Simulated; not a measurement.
# HfSi (101): surface energy and levels, part 3 of 3

This session takes HfSi and sets out to compute energy, relaxation and work function or band edges of the (101) face.

DFT PBE+D3(BJ), scalar-relativistic, plane waves, PAW. Earlier steps stand in the parts before.

## Step 5: Relaxing the (101) slab

Contents of input.yaml:

```yaml
crystal:
  lattice:
    - [3.7535852388, 0.0, 0.0]
    - [0.0, 8.5786277287, 0.0]
    - [0.0, 0.0, 27.8310177096]
  atoms:
    - { symbol: Hf, position: [0.25, 0.5645619913, 0.2694834978] }
    - { symbol: Si, position: [0.75, 0.3402808229, 0.2718426118] }
    - { symbol: Si, position: [0.75, 0.7375634425, 0.3133746476] }
    - { symbol: Si, position: [0.25, 0.2921645371, 0.326205028] }
    - { symbol: Hf, position: [0.75, 0.0678833686, 0.3285641419] }
    - { symbol: Hf, position: [0.75, 0.4752973839, 0.3659997192] }
    - { symbol: Hf, position: [0.25, 0.789593336, 0.3806624239] }
    - { symbol: Hf, position: [0.25, 0.1970073512, 0.4180980012] }
    - { symbol: Si, position: [0.75, 0.9727261828, 0.4204571151] }
    - { symbol: Si, position: [0.25, 0.5273272774, 0.4332874955] }
    - { symbol: Si, position: [0.75, 0.3700088024, 0.4619891509] }
    - { symbol: Si, position: [0.25, 0.924609897, 0.4748195313] }
    - { symbol: Hf, position: [0.75, 0.7003287286, 0.4771786453] }
    - { symbol: Hf, position: [0.75, 0.1077427438, 0.5146142225] }
    - { symbol: Hf, position: [0.25, 0.4220386959, 0.5292769272] }
    - { symbol: Hf, position: [0.25, 0.8294527112, 0.5667125045] }
    - { symbol: Si, position: [0.75, 0.6051715427, 0.5690716184] }
    - { symbol: Si, position: [0.25, 0.1597726373, 0.5819019988] }
    - { symbol: Si, position: [0.75, 0.0024541623, 0.6106036542] }
    - { symbol: Si, position: [0.25, 0.5570552569, 0.6234340347] }
    - { symbol: Hf, position: [0.75, 0.3327740885, 0.6257931486] }
    - { symbol: Hf, position: [0.75, 0.7401881038, 0.6632287259] }
    - { symbol: Hf, position: [0.25, 0.0544840558, 0.6778914306] }
    - { symbol: Si, position: [0.25, 0.7922179973, 0.7305165022] }
basis:
  ecutwfc: 420
kpoints:
  mp_grid: { grid: [9, 4, 1] }
hamiltonian:
  xc: pbe
  dispersion: d3bj
scf:
  occupations: { method: gaussian, width: 0.1 }
output:
  forces: true
  eigenvalues: true
relax:
  adjacent_minimum: "off"
  f_tol: 0.02
  max_steps: 60
efield:
  axis: 3
  dipole_correction: true
  ramp_width: 0.04
```

Command:

```console
> dft run input.yaml --threads 4 --pin off --max-ram 9216MiB --backend cpu --events-out ev --progress --plain --runs-dir out
```

Output:

```text
Warning: RAYON_NUM_THREADS=4 ignored (pool sized by the plan → 4); use --threads N
Engine: dft, x86_64-unknown-linux-gnu
Pseudopotentials: kind: paw
Pseudopotential: Hf, paw, valence charge 26, recommended cutoff 420 eV (normal), Hf.paw
Pseudopotential: Si, paw, valence charge 4, recommended cutoff 420 eV (normal), Si.paw
Functional definition: PBE
  parameter kappa = 0.804
  parameter beta = 0.06672455060314922
  exchange = pbe_x(kappa = kappa, mu = beta*pi^2/3)
  correlation = pbe_c(beta = beta)
Crystal: 24 atoms, lattice volume = 896.176 Å³
Basis set: ecut = 420 eV, 17509 PW (Γ), exchange–correlation on 54×120×384 points (8 copies of the dense FFT grid, shifted against one another)
Bands: 216, of which v1, the nominal top of the filled ones, is band 180 counted from 1 (179 counted from 0)
Symmetry: 2 space group operations
Space group: Pm (ITA 6), of the structure as read, at distance tolerance 9.6e-5 Å
k-points: 15 of 36 (time reversal used)
Non-local potential: Hf, projectors of the file, l = 0: 3, l = 1: 2, l = 2: 2, l = 3: 3
Non-local potential: Si, projectors of the file, l = 0: 2, l = 1: 2, l = 2: 2
PAW form: soft (Blöchl's): semilocal exchange-correlation on the pseudo side does not see the compensation charge
PAW one-centre angular grid: Hf, 590 points (default); XC on 64 Gauss nodes
PAW one-centre angular grid: Si, 110 points (default); XC on 64 Gauss nodes
Initial density: superposition of atomic densities (neutral atoms: chi_scale 0, normalization atom), corrected by the library's trained network
Initial wavefunctions: pseudopotential atomic-orbital guess
Functional: x = pbe(κ = 0.804, μ = 0.2195149727645171), c = pbe(β = 0.06672455060314922)
SCF iter   1: F=—  HF=-196304.345187 eV  |F-HF|=—  |Δ(HF+E_count)|=         —  Δρ=3.46e-3  dr2=1.60e0  ethr=1.77e-3  p=-0.220 e·Å  D=-4.44e-2 V/Å  ΔV_dip=1.24 eV  dr2_dipole=6.50e-1  V_vac-E_F(+/−)=4.84/3.61 eV  ⟨swp⟩=7.0  Hψ=12168  notcnv=0  defer=38
efield: sawtooth ramp at fractional position 0.9800 (placed from the atoms, in the widest stretch of the axis that holds none; the zero of the levels goes with the place), width 0.0400; the density the first Hamiltonian is built on has a dipole p = -0.220 e·Å; the dipole correction subtracts the counter field D = -4.44e-2 V/Å, which shifts the + side's vacuum level by +1.24 eV against the − side's; the planar-averaged density in the ramp window peaks in size at 1.7e-5 e/Å³
preconditioner: auto → LDOS  [metal: Δε(μ)=0.017 eV  Ē_g=15.909 eV  σ=0.100 eV  W_gap=0.09  n_scr=216 (ndim 8)  ℏωp=22.7 eV  f_vac=0.486  D(μ)=12.51/eV (n_scr^D=50)  β→1.0]
SCF iter   2: F=—  HF=-196304.286000 eV  |F-HF|=—  |Δ(HF+E_count)|=   5.92e-2  Δρ=1.84e-3  dr2=2.64e-1  ethr=4.44e-4  p=-0.198 e·Å  D=-4.01e-2 V/Å  ΔV_dip=1.11 eV  dr2_dipole=1.04e-1  V_vac-E_F(+/−)=4.63/3.52 eV  ⟨swp⟩=2.0  Hψ=4352  notcnv=0  defer=391
SCF iter   3: F=—  HF=-196304.264305 eV  |F-HF|=—  |Δ(HF+E_count)|=   2.17e-2  Δρ=6.02e-4  dr2=1.97e-2  ethr=7.33e-5  p=-0.208 e·Å  D=-4.20e-2 V/Å  ΔV_dip=1.17 eV  dr2_dipole=1.43e-3  V_vac-E_F(+/−)=4.66/3.49 eV  ⟨swp⟩=2.1  Hψ=4900  notcnv=0  defer=391
SCF iter   4: F=—  HF=-196304.263248 eV  |F-HF|=—  |Δ(HF+E_count)|=   1.06e-3  Δρ=2.17e-4  dr2=1.60e-3  ethr=5.47e-6  p=-0.205 e·Å  D=-4.14e-2 V/Å  ΔV_dip=1.15 eV  dr2_dipole=6.83e-6  V_vac-E_F(+/−)=4.63/3.48 eV  ⟨swp⟩=2.1  Hψ=4790  notcnv=0  defer=391
SCF iter   5: F=—  HF=-196304.263050 eV  |F-HF|=—  |Δ(HF+E_count)|=   1.98e-4  Δρ=1.04e-4  dr2=4.74e-4  ethr=4.44e-7  p=-0.204 e·Å  D=-4.13e-2 V/Å  ΔV_dip=1.15 eV  dr2_dipole=1.32e-4  V_vac-E_F(+/−)=4.62/3.47 eV  ⟨swp⟩=2.5  Hψ=5830  notcnv=0  defer=104
SCF iter   6: F=—  HF=-196304.263042 eV  |F-HF|=—  |Δ(HF+E_count)|=   7.84e-6  Δρ=3.60e-5  dr2=3.26e-5  ethr=1.32e-7  p=-0.204 e·Å  D=-4.12e-2 V/Å  ΔV_dip=1.15 eV  dr2_dipole=4.65e-6  V_vac-E_F(+/−)=4.61/3.47 eV  ⟨swp⟩=2.2  Hψ=5354  notcnv=0  defer=104
SCF iter   7: F=-196304.263039 eV  HF=-196304.263045 eV  |F-HF|=5.52e-6  |Δ(HF+E_count)|=   2.93e-6  Δρ=1.64e-5  dr2=7.06e-6  ethr=2.78e-9  p=-0.204 e·Å  D=-4.12e-2 V/Å  ΔV_dip=1.15 eV  dr2_dipole=6.59e-7  V_vac-E_F(+/−)=4.61/3.47 eV  ⟨swp⟩=17.4  Hψ=18161  notcnv=0
SCF 1 converged in 7 iterations: F = -196304.263039 eV  dr2 = 7.06e-6
relax step   1: F+E_penalty+E_count = -196304.26303930 eV  Δ(F+E_penalty+E_count) = +0.000e0 eV  max|allowed force component| = 1.419e0 eV/Å  Δτ_max = 0.0000 Å  (7 SCF iters, dr2 threshold 1.00e-5 eV, accepted)
[... 13 lines left out ...]
relax step   2: F+E_penalty+E_count = -196304.68620830 eV  Δ(F+E_penalty+E_count) = -4.232e-1 eV  max|allowed force component| = 2.971e-1 eV/Å  Δτ_max = 0.1948 Å  (7 SCF iters, dr2 threshold 1.00e-4 eV, accepted)
[... 11 lines left out ...]
relax step   3: F+E_penalty+E_count = -196304.75568585 eV  Δ(F+E_penalty+E_count) = -6.948e-2 eV  max|allowed force component| = 1.623e-1 eV/Å  Δτ_max = 0.1321 Å  (8 SCF iters, dr2 threshold 5.52e-6 eV, accepted)
[... 11 lines left out ...]
relax step   4: F+E_penalty+E_count = -196304.76367551 eV  Δ(F+E_penalty+E_count) = -7.990e-3 eV  max|allowed force component| = 7.785e-2 eV/Å  Δτ_max = 0.0863 Å  (8 SCF iters, dr2 threshold 1.65e-6 eV, accepted)
[... 9 lines left out ...]
relax step   5: F+E_penalty+E_count = -196304.76579820 eV  Δ(F+E_penalty+E_count) = -2.123e-3 eV  max|allowed force component| = 9.940e-3 eV/Å  Δτ_max = 0.0249 Å  (6 SCF iters, dr2 threshold 1.39e-6 eV, accepted)
[... 8 lines left out ...]
relax step   6: F+E_penalty+E_count = -196304.76579962 eV  Δ(F+E_penalty+E_count) = -1.416e-6 eV  max|allowed force component| = 9.892e-3 eV/Å  Δτ_max = 0.0000 Å  (4 SCF iters, accepted)
SCF converged after 4 iterations
Free energy (F): -196304.765800 eV
Harris-Foulkes:  -196304.765800 eV  (|F-HF|=5.11e-8)
Internal energy: -196304.697904 eV  (E = F + TS)
E sigma→0 (E₀):  -196304.731852 eV
Entropy (-TS):   -0.067896 eV (-2.829 meV/atom)
Fermi energy:    5.767415 eV
Dipole field:    D = -0.032419 V/Å  (p = -0.160556 e·Å, saw-weighted, corrected)
Work function:   Φ+ = 4.6584 eV   Φ− = 3.7561 eV
Levels:          The Fermi level and band energies are counted from a zero that moves with the ramp; work functions are not
--- Per-component energies (eV) ---
  E_band       = -3982.711338
  E_kinetic    = 5591.685493
  E_local      = -586803.694155  (includes V_loc(G=0)·N_el)
  E_nonlocal   = -14622.804766
  E_hartree    = 289283.243576
  E_xc         = -4273.678606
  E_vxc        = -3771.067954  (∫ρ·V_xc dr)
  E_paw        = -89277.611181  (= ΣΔE_a)
  E_vpaw       = 17061.526496  (= ΣTr[D̂ρ^β])
  E_aug_tail   = 0.000061  (compensation charges beyond the density's cutoff)
  E_efield     = 0.002603  (sawtooth field / dipole correction)
  E_vefield    = -4.833609  (∫n·V_field dr)
  E_ewald      = 203807.319585
  E_disp       = -9.160514  (pairwise vdW)
  E_smearing   = -0.067896  (= −TS)
  E_closure    = -0.000000  (closes the sum)
  Σ components = -196304.765800   (vs F -196304.765800, Δ=0.00e0)
--- Forces (eV/Å), atoms counted from 1 ---
  atom   1  Hf     0.00000000    -0.00104934    -0.00121617
  atom   2  Si     0.00000000     0.00071703     0.00273689
  atom   3  Si     0.00000000     0.00339042    -0.00218686
  atom   4  Si     0.00000000     0.00369824    -0.00755338
  atom   5  Hf     0.00000000    -0.00358459     0.00990030
  atom   6  Hf     0.00000000    -0.00365614     0.00163617
  atom   7  Hf     0.00000000     0.00104150     0.00214365
  atom   8  Hf     0.00000000     0.00031669     0.00664812
  atom   9  Si     0.00000000    -0.00631243    -0.00447036
  atom  10  Si     0.00000000    -0.00074914     0.00485221
  atom  11  Si     0.00000000     0.00024633    -0.00227330
  atom  12  Si     0.00000000     0.00327872     0.00188859
  atom  13  Hf     0.00000000     0.00321990     0.00099324
  atom  14  Hf     0.00000000     0.00726359    -0.00418207
  atom  15  Hf     0.00000000    -0.00130186    -0.00345942
  atom  16  Hf     0.00000000    -0.00413708    -0.00540630
  atom  17  Si     0.00000000    -0.00223798    -0.00503531
  atom  18  Si     0.00000000    -0.00339946     0.00527064
  atom  19  Si     0.00000000    -0.00417512    -0.00140891
  atom  20  Si     0.00000000     0.00279880     0.00612659
  atom  21  Hf     0.00000000     0.00742710     0.00308112
  atom  22  Hf     0.00000000    -0.00253699    -0.00034707
  atom  23  Hf     0.00000000     0.00127232    -0.00781982
  atom  24  Si     0.00000000    -0.00161984     0.00028602
  max |Σ_I F_I| component: 2.05e-4 eV/Å
--- Band table (eV; the first three rows and the last of 15) ---
  k-point 0: bands = ["-56.5847", "-56.3245", "-56.2688", "-56.1862", "-56.1448", "-55.9751", "-55.9657", "-55.9608", "-55.9571", "-55.9422", "-55.9244", "-55.8776", "-25.4396", "-25.2196", "-25.1577", "-25.1542", "-25.1419", "-24.9904", "-24.9869", "-24.9575", "-24.9547", "-24.9357", "-24.9239", "-24.8574", "-24.8256", "-24.8218", "-24.8110", "-24.7941", "-24.7688", "-24.7429", "-24.7306", "-24.7201", "-24.7057", "-24.6998", "-24.6956", "-24.6659", "-24.6638", "-24.6453", "-24.6358", "-24.6247", "-24.6093", "-24.6003", "-24.5764", "-24.5626", "-24.5424", "-24.5304", "-24.4981", "-24.4841", "-6.6208", "-6.6133", "-6.6009", "-6.5740", "-6.5642", "-6.5033", "-6.4940", "-6.3693", "-6.3622", "-6.3255", "-6.3116", "-6.3007", "-6.2950", "-6.2943", "-6.2716", "-6.2531", "-6.2466", "-6.2445", "-6.2439", "-6.2203", "-6.2059", "-6.1971", "-6.1969", "-6.1927", "-6.1819", "-6.1734", "-6.1638", "-6.1595", "-6.1566", "-6.1523", "-6.1403", "-6.1309", "-6.1270", "-6.1152", "-6.0942", "-6.0838", "-5.9873", "-5.9811", "-5.9761", "-5.9726", "-5.9713", "-5.9712", "-5.9694", "-5.9672", "-5.9651", "-5.9636", "-5.9631", "-5.9626", "-5.9611", "-5.9575", "-5.9569", "-5.9556", "-5.9556", "-5.9535", "-5.9500", "-5.9478", "-5.9477", "-5.9444", "-5.9441", "-5.9427", "-5.9407", "-5.9397", "-5.9347", "-5.9338", "-5.9329", "-5.9317", "-5.9285", "-5.9266", "-5.9243", "-5.9235", "-5.9219", "-5.9151", "-5.9130", "-5.9104", "-5.9056", "-5.9024", "-5.8980", "-5.8953", "-5.8873", "-5.8742", "-5.8729", "-5.8643", "-5.8605", "-5.8541", "-5.8155", "-5.4112", "-4.8839", "-4.6991", "-4.5072", "-2.4620", "-1.9237", "-1.8765", "-1.4540", "-1.2279", "-0.5969", "-0.5426", "0.1503", "0.4524", "1.5171", "1.7710", "1.9152", "2.0743", "2.0920", "2.1603", "2.2745", "2.6063", "2.6575", "2.7496", "3.0083", "3.0210", "3.0927", "3.2200", "3.2557", "3.3311", "3.4225", "3.6781", "3.7680", "4.0577", "4.3668", "4.6581", "4.6881", "4.8274", "4.9596", "4.9833", "5.0964", "5.2048", "5.2885", "5.3565", "5.3850", "5.4694", "5.5879", "5.7264", "5.7556", "6.0144", "6.0400", "6.1745", "6.4090", "6.4881", "6.6125", "6.6686", "6.8169", "6.8845", "7.0082", "7.0778", "7.1647", "7.2116", "7.3206", "7.3655", "7.5099", "7.5344", "7.6251", "7.7708", "7.8577", "7.9839", "8.0923", "8.2567", "8.2890", "8.4454", "8.5036", "8.8529", "8.8719", "9.0003", "9.0369", "9.0869", "9.2586", "9.3940", "9.4428", "9.5277"]
[... 3 lines left out ...]
--- Relaxed structure (6 steps of the walk, 6 accepted, 0 SCFs on fresh bases) ---
  F+E_penalty+E_count = -196304.76579962 eV   max|allowed force component| = 9.892e-3 eV/Å
  atoms:
    - { symbol: Hf, position: [0.25, 0.5661269591639225, 0.27802486810701704] }
    - { symbol: Si, position: [0.75, 0.3240227637031864, 0.26861803603756607] }
    - { symbol: Si, position: [0.75, 0.7494278227658104, 0.3114365187303069] }
    - { symbol: Si, position: [0.25, 0.2823687482140271, 0.3228981729865512] }
    - { symbol: Hf, position: [0.75, 0.06184195043774442, 0.3292975514293067] }
    - { symbol: Hf, position: [0.75, 0.4698355294360488, 0.36518689000922594] }
    - { symbol: Hf, position: [0.25, 0.7899487638447473, 0.3792517760239702] }
    - { symbol: Hf, position: [0.25, 0.1951523223050586, 0.41735936000979285] }
    - { symbol: Si, position: [0.75, 0.9710766587063748, 0.42063906345346574] }
    - { symbol: Si, position: [0.25, 0.5275485474705651, 0.4326945724901755] }
    - { symbol: Si, position: [0.75, 0.36904377237309177, 0.46173516427883765] }
    - { symbol: Si, position: [0.25, 0.9223473504195152, 0.47428720142202874] }
    - { symbol: Hf, position: [0.75, 0.6991750467875414, 0.4773298753621136] }
    - { symbol: Hf, position: [0.75, 0.10571042173513201, 0.5137183703125118] }
    - { symbol: Hf, position: [0.25, 0.42286669536894556, 0.5297874624048966] }
    - { symbol: Hf, position: [0.25, 0.8285898104988895, 0.5668651954862434] }
    - { symbol: Si, position: [0.75, 0.6050760845431682, 0.5706149814756343] }
    - { symbol: Si, position: [0.25, 0.1576709051710779, 0.5802053011257862] }
    - { symbol: Si, position: [0.75, 0.0029429222729173473, 0.6102145662996954] }
    - { symbol: Si, position: [0.25, 0.5543304772221042, 0.6277643748490125] }
    - { symbol: Hf, position: [0.75, 0.32529989146492694, 0.6240238646929054] }
    - { symbol: Hf, position: [0.75, 0.7498698680192643, 0.6662162127306532] }
    - { symbol: Hf, position: [0.25, 0.05866215557108966, 0.6755248972359289] }
    - { symbol: Si, position: [0.25, 0.8237696497048501, 0.7313125001463738] }
```

Wall time 8.1 min (4 threads of Intel Xeon at 2.60GHz (Ice Lake), shared host); peak memory 4.7 GiB.

Relaxation path:

| step | E - E(step 1) (eV/cell) | largest force component (eV/Å) |
| --- | --- | --- |
| 1 | 0.0000 | 1.4194 |
| 2 | -0.4232 | 0.2971 |
| 3 | -0.4926 | 0.1623 |
| 4 | -0.5006 | 0.0778 |
| 5 | -0.5028 | 0.0099 |
| 6 | -0.5028 | 0.0099 |

Step 1 is the start.

Read from this run: work function 4.66 eV (top face), 3.76 eV (bottom face); dipole along +c -0.161 e·Å per cell.

Plane-averaged electrostatic potential energy of an electron across the slab, counted from the Fermi level:

(z (Å), V (eV)): (1.74, 3.76), (2.32, 3.76), (2.61, 3.76), (3.19, 3.76), (3.77, 3.75), (4.35, 3.75), (4.64, 3.74), (5.22, 3.68), (5.80, 3.42), (6.09, 3.08), (6.67, 1.09), (7.25, -4.27), (7.83, -6.32), (8.12, -6.81), (8.70, -9.73), (9.28, -8.85), (9.57, -7.84), (10.15, -7.18), (10.73, -7.06), (11.31, -8.45), (11.60, -9.81), (12.18, -9.90), (12.76, -9.99), (13.05, -10.51), (13.63, -8.56), (14.21, -7.07), (14.79, -6.95), (15.08, -7.15), (15.65, -9.64), (16.23, -10.37), (16.52, -9.36), (17.10, -9.93), (17.68, -8.85), (18.26, -7.49), (18.55, -7.06), (19.13, -4.50), (19.71, -0.68), (20.00, -0.62), (20.58, 0.17), (21.16, 3.15), (21.74, 4.31), (22.03, 4.49), (22.61, 4.62), (23.19, 4.65), (23.48, 4.65), (24.06, 4.66), (24.64, 4.66), (25.22, 4.66), (25.51, 4.66), (26.09, 4.66)

## Step 6: What the (101) slab gives

The surface energy is (E_slab − N·E_bulk) / 2A, with N = 24 atoms and A = 32.20 Å².

|  | as cut | relaxed |
| --- | --- | --- |
| surface energy, mean of both faces | 3.19 J/m² | 3.07 J/m² |
| work function | 4.61 eV (top face), 3.47 eV (bottom face) | 4.66 eV (top face), 3.76 eV (bottom face) |
| dipole along +c (e·Å/cell) | -0.203 | -0.161 |

How the layers moved (bottom to top):

| plane | atoms | spacing to the next, as cut (Å) | relaxed (Å) | change (%) | rumpling (Å) |
| --- | --- | --- | --- | --- | --- |
| 1 | HfSi | 1.189 | 1.061 | -10.8 | 0.262 |
| 2 | Si | 0.390 | 0.408 | +4.6 | 0.000 |
| 3 | HfSi | 1.075 | 1.088 | +1.2 | 0.178 |
| 4 | Hf | 0.408 | 0.391 | -4.1 | 0.000 |
| 5 | Hf | 1.075 | 1.106 | +2.9 | 0.000 |
| 6 | HfSi | 0.390 | 0.381 | -2.2 | 0.091 |
| 7 | Si | 0.799 | 0.808 | +1.2 | 0.000 |
| 8 | Si | 0.390 | 0.392 | +0.5 | 0.000 |
| 9 | HfSi | 1.075 | 1.055 | -1.8 | 0.085 |
| 10 | Hf | 0.408 | 0.447 | +9.6 | 0.000 |
| 11 | Hf | 1.075 | 1.084 | +0.9 | 0.000 |
| 12 | HfSi | 0.390 | 0.319 | -18.2 | 0.104 |
| 13 | Si | 0.799 | 0.835 | +4.6 | 0.000 |
| 14 | Si | 0.390 | 0.436 | +11.9 | 0.000 |
| 15 | HfSi | 1.075 | 1.122 | +4.4 | 0.104 |
| 16 | Hf | 0.408 | 0.259 | -36.5 | 0.000 |
| 17 | Hf | 1.465 | 1.553 | +6.0 | 0.000 |
| 18 | Si |  |  |  | 0.000 |

## Step 7: Summary of results

What follows sums up all 3 parts.

| quantity | value |
| --- | --- |
| surface energy, (101), cut with Si on top | 3.07 J/m² |
| work function, (101), cut with Si on top | 4.66 eV (top face), 3.76 eV (bottom face) |

In words: On (101) the top spacing expands by 6.0 %, and relaxation gains 0.125 J/m² a face. Another spacing, gap 16 from the bottom, changes more, by -36.5 %. The runs treat Hf without spin-orbit coupling.
